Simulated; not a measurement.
# Al (fcc type): the cost of one run

Method: DFT, r2SCAN, all-electron LAPW, scalar-relativistic.

## Step 1: The system as given

The structure is cubic, space group Fm-3m (No. 225). The conventional cell has a = 3.993 Å, b = 3.993 Å, c = 3.993 Å, α = 90.00°, β = 90.00°, γ = 90.00°. Al (site symmetry m-3m) has 12 Al at 2.82 Å as nearest neighbours.

Structure file:

```
CELL_PARAMETERS angstrom
0.00000 1.99670 -1.99670
-1.99670 0.00000 1.99670
3.99341 3.99341 3.99341
ATOMIC_POSITIONS crystal
Al 0.00000 0.00000 0.00000
Al 0.33333 0.66667 0.33333
Al 0.66667 0.33333 0.66667
```

Atoms are numbered in the order of the input: Al1, Al2, Al3.

## Step 2: Bulk in the slab's orientation, LAPW

Input file input.yaml:

```yaml
crystal:
  lattice:
    - [0.0, 1.9967029009, -1.9967029009]
    - [-1.9967029009, 0.0, 1.9967029009]
    - [3.9934058018, 3.9934058018, 3.9934058018]
  atoms:
    - { symbol: Al, position: [0.0, 0.0, 0.0] }
    - { symbol: Al, position: [0.333333333, 0.666666667, 0.333333333] }
    - { symbol: Al, position: [0.666666667, 0.333333333, 0.666666667] }
kpoints:
  mp_grid: { grid: [17, 17, 6] }
scf:
  occupations: { method: fermi_dirac, width: 0.08 }
hamiltonian:
  xc: r2scan
  pseudopotentials: { kind: all_electron, lapw: { basis_error: 0.001 } }
output:
  forces: true
  stress: true
  eigenvalues: true
```

Run with:

```bash
$ dft run input.yaml --threads 1 --pin off --max-ram 3584MiB --backend cpu --events-out ev --progress --plain --runs-dir out
```

What time and memory should one allow on 1 thread of Intel Xeon Platinum 8488C (Sapphire Rapids), shared host?

About 15 s, with a peak of 0.51 GiB.
